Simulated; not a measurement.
Input and command of a calculation (plane waves; scalar-relativistic PAW potentials unless the input names others):

```yaml
crystal:
  lattice:
    - [5.0144603244, 0.0027370903, 0.0092298432]
    - [0.5941745719, 5.0232974968, -0.0038792311]
    - [0.0546360981, 0.0018266448, 5.1076939916]
  atoms:
    - { symbol: Si, position: [0.5126880023, 0.9864406916, 0.0674158705] }
    - { symbol: Si, position: [0.8911058752, 0.6111391896, 0.9814352225] }
    - { symbol: F, position: [0.2110206676, 0.9486573025, 0.9585692453] }
    - { symbol: F, position: [0.5495856822, 0.2849434072, 0.9541912826] }
    - { symbol: F, position: [0.4593125032, 0.0383353371, 0.3754541168] }
    - { symbol: F, position: [0.8762872693, 0.6304840719, 0.6629342624] }
basis:
  ecutwfc: 420
  ecutrho_ratio: 0
kpoints:
  mp_grid: { grid: [6, 6, 6] }
hamiltonian:
  xc: pbe
scf:
  occupations: { method: gaussian, width: 0.02 }
  max_iter: 75
output:
  forces: true
  eigenvalues: true
  stress: true
```

```bash
dft run input.yaml --threads 1 --pin off --max-ram 2560MiB --backend cpu --events-out ev --progress --plain --runs-dir out
```

**Question.** Will this input run?

**Answer.** The program refuses it, because of a density cutoff too low for products of the waves, which reach up to 4 times the waves' cutoff (basis.ecutrho_ratio: not typed → 0). Without that key it is accepted.

Abridged log:
```
Error: invalid value for `basis.ecutrho_ratio`: must be in [1, 1024]; got 0
```